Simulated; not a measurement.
Relaxation: HfSi

Run with:

```bash
dft run input.yaml --threads 2 --pin off --max-ram 3584MiB --backend cpu --events-out ev --progress --plain --runs-dir out
```

The input file (plane waves):

```yaml
crystal:
  lattice:
    - [-0.00204984, 2.6002616, 2.60188075]
    - [2.60042412, -0.00123214, 2.60106305]
    - [2.60089037, 2.59991014, -0.00169838]
  atoms:
    - { symbol: Hf, position: [0.994499, 0.991578, 0.970203] }
    - { symbol: Si, position: [0.518023, 0.502456, 0.546761] }
kpoints:
  mp_grid: { grid: [6, 6, 6], shift: [0.5, 0.5, 0.5] }
magnetization:
  noncollinear: true
  spin_orbit: true
scf:
  occupations: { method: fermi_dirac }
  lower_state_search: "off"
hamiltonian:
  pseudopotentials: { kind: paw_fr }
  xc: pbe
basis:
  ecutwfc: 420
  fft_grid_basis: typed
relax:
  max_steps: 40
  f_tol: 0.03
output:
  forces: true
  stress: true
  eigenvalues: true
  bader: true
  populations: true
  elf: true
  write_potential: true
  volumetric_format: npy
  dos:
    e_range: [-12, 8]
    de: 0.05
    projected: { site_lists: { Hf: [Hf], Si: [Si] } }
    method: { smearing: { sigma: 0.1, scheme: gaussian } }
  write_density: true
checkpoint:
  read: saved_state
```

Origin of the cell: a known structure type with other elements, at an estimated volume, so it need not be a known compound.

The smearing width isn't typed, so it takes its default of 0.1 eV.

The saved state is a converged single point of the same cell.

Steps:

| step | ΔF (meV/atom) | max force component (eV/Å) | SCF iterations | step was |
| --- | --- | --- | --- | --- |
| 1 | 0.0 | 3.401 | 5 | accepted |
| 2 | -392.5 | 0.318 | 6 | accepted |
| 3 | -397.1 | 0.010 | 4 | accepted |
| 4 | -397.1 | 0.010 | 3 | accepted |

Step 1, with forces in eV/Å:

```xyz
2
Lattice="-0.002 2.600 2.602 2.600 -0.001 2.601 2.601 2.600 -0.002" Properties=species:S:1:pos:R:3:forces:R:3 pbc="T T T" step=1
Hf    5.100    5.107    5.165    2.754    3.401    0.819
Si    2.728    2.768    2.654   -2.754   -3.401   -0.819
```

Step 2, with forces in eV/Å:

```xyz
2
Lattice="-0.002 2.600 2.602 2.600 -0.001 2.601 2.601 2.600 -0.002" Properties=species:S:1:pos:R:3:forces:R:3 pbc="T T T" step=2
Hf    5.226    5.244    5.222   -0.318   -0.167   -0.318
Si    2.601    2.631    2.596    0.318    0.167    0.318
```

Step 4, with forces in eV/Å:

```xyz
2
Lattice="-0.002 2.600 2.602 2.600 -0.001 2.601 2.601 2.600 -0.002" Properties=species:S:1:pos:R:3:forces:R:3 pbc="T T T" step=4
Hf    5.214    5.238    5.210    0.001   -0.010    0.002
Si    2.614    2.637    2.609   -0.001    0.010   -0.002
```

```
Free energy lowered by  : 397.1 meV/atom
Final pressure          : 11.56 GPa
Relaxation steps listed : 4
```

Caveats: no moments, though an odd count or open d shells may carry them; the SCF threshold is looser than advised for a stress; the k mesh is coarse if the cell is a metal.

Time: 71 s on 2 threads of Arm Neoverse V2, on a shared host, peak memory 0.64 GiB, from a saved density.
